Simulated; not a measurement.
## TiRuO₄: computed properties

Level of theory: DFT PBE, scalar-relativistic, plane waves, PAW.

Settings: cutoff 420 eV, Γ-centred mesh 8×8×12 on the computed 6-atom cell, Gaussian smearing of 0.10 eV; collinear spin from starting moments 0.0 -0.8 0.0 -0.1 -0.1 0.0 μB.

The structure is relaxed at this level of theory with its symmetry kept, and needn't be the ground state of this composition.

```yaml
crystal:
  lattice:
    - [3.33072, -3.27320, 0.00000]
    - [3.33072, 3.27320, 0.00000]
    - [0.00000, 0.00000, 2.96861]
  atoms:
    - { symbol: Ti, position: [0.50000, 0.50000, 0.00000] }
    - { symbol: Ru, position: [0.00000, 0.00000, 0.50000] }
    - { symbol: O, position: [0.30552, 0.69448, 0.50000] }
    - { symbol: O, position: [0.80148, 0.80148, 0.00000] }
    - { symbol: O, position: [0.19852, 0.19852, 0.00000] }
    - { symbol: O, position: [0.69448, 0.30552, 0.50000] }
```

* Space group: Cmmm (No. 65)
* Volume per atom: 10.79 Å³
* Formation energy from the elements' standard states (uncorrected): -1.937 eV/atom
* Kohn–Sham band gap: none (metal)
* Density of states at the Fermi level: 3.2 states/eV per cell
* Orbital (Löwdin) character within 0.5 eV of the Fermi level: Ru 4d 62 %, O 2p 29 %, Ti 3d 8 %
* Bader charge by site (e): Ti (1 in the cell) 2.23, Ru (1 in the cell) 1.81, O (2 in the cell) -1.06, O (2 in the cell) -0.96
* Total moment: -1.36 μB per cell
* Moment by site (μB): Ru2 -0.77, O4 -0.11, O5 -0.11

Only this magnetic start was tried.

The cell was found from a structure generator's guess, not taken from experiment. Löwdin shares on free-atom orbitals overweight diffuse shells.

Cost: of two of the runs behind this (inputs of 6 atoms), the shorter took 5.1 min of wall time and the longer 12 min, on one thread of Intel Xeon at 2.5 GHz (Skylake/Cascade Lake). Of these: PBE cell relaxation, 12 min. Launch command: `dft run input.yaml --threads 1 --pin off --max-ram 2560MiB --backend cpu --events-out ev --progress --plain --runs-dir out`. The hosts were shared with other jobs. The program was a development build.
